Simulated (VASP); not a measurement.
The system is TiRuN2.

```
Ti Ru N
1.0
     2.77535    0.00000    0.00000
     0.00000    2.77535    0.00000
     0.00000    0.00000    5.59922
Ti Ru N
1 1 2
Direct
  0.00000 0.00000 0.50000
  0.00000 0.00000 0.00000
  0.50000 0.50000 0.22606
  0.50000 0.50000 0.77394
```

The cell was built by a generator and needn't be a form met in nature.

| Item | Value |
| --- | --- |
| Program | VASP 6.6.1 |
| Task | relaxation of cell and atoms |
| Functional | PBE |
| Potentials or basis | VASP PAW PBE potentials, release 64 (Ti_sv, Ru_pv, N) |
| Cutoff | 520 eV |
| k mesh | 6 × 6 × 3 |
| Occupations | gaussian, width 0.15 eV |
| Spin | no spin polarisation |

At the start: pressure -27.0 GPa; volume 10.78 Å³/atom.

Problem. Where does the relaxation end?

Solution. Over 9 steps the energy falls by 181.5 meV/atom and the volume is 9.37 Å³/atom (-13.1 %); space group P4/mmm (No. 123, to 0.05 Å).

Step by step:
```csv
step,energy change (eV),largest force (eV/Å),pressure (GPa),volume (Å³)
1,0.0000,0.9280,-27.01,43.13
2,0.0937,1.7502,53.17,32.75
3,-0.5591,1.3896,0.88,37.63
4,-0.5602,1.3967,1.67,37.48
5,-0.6911,0.6342,2.31,37.21
6,-0.7200,0.0066,3.58,36.98
7,-0.7205,0.0779,3.58,37.00
8,-0.7147,0.0216,-4.84,38.15
9,-0.7260,0.0313,-0.21,37.46
```

Final structure:
```xyz
4
Lattice="2.6696 0.0000 0.0000 0.0000 2.6696 0.0000 0.0000 0.0000 5.2564" Properties=species:S:1:pos:R:3 pbc="T T T"
Ti    0.0000    0.0000    2.6282
Ru    0.0000    0.0000    0.0000
N     1.3348    1.3348    1.3213
N     1.3348    1.3348    3.9352
```

Caveat: the k mesh is coarse (spacing up to 0.38 Å⁻¹), so the values aren't converged.

The PBE cell relaxation behind this (4 atoms in its input) needed 36 s of wall time on one MPI rank of Intel Xeon 6975P-C (Granite Rapids). The command was `mpirun -np 1 vasp_std > vasp.out`. The host was shared with other jobs.
